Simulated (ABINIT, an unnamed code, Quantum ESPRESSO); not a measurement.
One calculation of TiTe, 4 ways

```
CELL_PARAMETERS angstrom
0.00000 3.05007 3.05007
3.05007 0.00000 3.05007
3.05007 3.05007 0.00000
ATOMIC_POSITIONS crystal
Ti 0.50000 0.50000 0.50000
Te 0.00000 0.00000 0.00000
```

The cell comes from a database or a generator and needn't be the stable form of this composition.

Alike in all runs: task single point; functional PBE; k mesh 8 × 8 × 8; occupations fermi-dirac, width 0.05 eV; no spin polarisation; no spin-orbit coupling. A missing gap at this level doesn't show that the real crystal is a metal. Pressure is positive in compression and, in plane waves, holds the error of the finite cutoff, which the unnamed code's Pulay term estimates and takes out.

| program and potentials | plane-wave cutoff (eV) | notes | band gap (eV) | pressure (GPa) |
| --- | --- | --- | --- | --- |
| unnamed code, unnamed-code PAW (earlier soft set) | 420 | 14 valence electrons an atom on average | no gap | -10.64 |
| ABINIT, JTH PAW PBE v2.0 | 408 | 9 valence electrons an atom on average | no gap | -10.51 |
| Quantum ESPRESSO, SSSP 1.3 efficiency PBE | 748 | 9 valence electrons an atom on average | no gap | -10.71 |
| unnamed code, all-electron LAPW, scalar-relativistic | - | - | no gap | -10.66 |

None finds a gap. The pressure spans -10.71 (Quantum ESPRESSO, SSSP 1.3 efficiency PBE) to -10.51 GPa (ABINIT, JTH PAW PBE v2.0), with all-electron results at -10.66. The cell lies far from this level's equilibrium.

Differences between rows come from potentials, basis sets and numerical settings, since the functional is the same but for its coding. Runs on potential files found faulty are left out.

Wall times with 2 atoms in the input: PBE single point in the unnamed code (2 runs), 2 to 9.6 s each. They ran on one thread of Arm Neoverse V1 or Intel Xeon at 2.3 GHz. Each time covers all that its run computed. The hosts were shared, and the unnamed code was a development build. Quantum ESPRESSO was version 7.5.
